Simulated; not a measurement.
# RhTe in the rocksalt structure

Method: r²SCAN, scalar-relativistic; no spin polarisation; PAW, 500 eV, 10×10×10 k-mesh, Gaussian smearing of 0.05 eV; PAW files: the program's generated set soft_2.

```
Rh Te
1.0
     0.00000    2.72435    2.72435
     2.72435    0.00000    2.72435
     2.72435    2.72435    0.00000
Rh Te
1 1
Direct
  0.50000 0.50000 0.50000
  0.00000 0.00000 0.00000
```

The start was a prototype's sites filled with these elements. The Crystallography Open Database lists the compound in space group P63/mmc, so this is a trial structure.

Path: Γ–X–U | K–Γ–L–W–X, with Γ = (0.000, 0.000, 0.000), X = (0.500, 0.000, 0.500), U = (0.625, 0.250, 0.625), K = (0.375, 0.375, 0.750), L = (0.500, 0.500, 0.500), W = (0.500, 0.250, 0.750) in reciprocal vectors of the calculation's cell.

Question: Is it a metal or an insulator, and if it has a gap, where are the band edges on this path?

Answer: A metal: bands cross the Fermi level.

Bands as a text map, energy in eV from the Fermi level (dashes), each leg drawn with the same width:
```
  5.57 |*                 *   ***         *             
  5.14 |                 *          *    *        *     
  4.71 |                *            *  *               
  4.29 |    *        ***              **                
  3.86 |            *                 ***          *    
  3.43 |           *      **         *  *           *   
  3.00 |     *    *                      *              
  2.57 |      ****       *          *    **          ***
  2.14 |                    *      *                    
  1.71 |                                  *             
  1.29 |                *         *        *            
  0.86 |   ***               *              *           
  0.43 |  *           **         *          *           
  0.00 |****--***----*----*******------------*--------**
 -0.43 |    *    ************** **            ********  
 -0.86 |     **   *******         **********    ****    
 -1.29 |       ************                 ************
 -1.71 |     ****       ****        *********     **  **
 -2.14 |*****      *****   *********                **  
 -2.57 |**** ******          *****                    **
 -3.00 | *  ***  **          *                       *  
 -3.43 |       *** **       *     *                 ****
 -3.86 |  *       *  ***   **      *               **   
 -4.29 |           **   *****       **    ****    *     
 -4.71 |   *         *   *         *  ************      
 -5.14 |    *      ******  *                  *  ***    
 -5.57 |     ******     *           *        *      ****
 -6.00 |                 **                 *           
        Γ      X      UK       Γ       L       W       X
```

With 33 valence electrons in the calculation's cell and no magnetic order, the bands, two electrons each, can't all be full or empty: band theory demands a metal. (Only strong correlation, outside this picture, could make a Mott insulator of it.)

These numbers lack spin–orbit coupling. Spin polarisation wasn't tried.

The r2SCAN single point behind this (2 atoms in its input) took 14 s of wall time on 2 threads of Arm Neoverse V2, with a peak memory of 0.46 GiB. The command was `dft run input.yaml --threads 2 --pin off --max-ram 2662MiB --backend cpu --events-out ev --progress --plain --runs-dir out`. The host was shared, and the program was a development build.
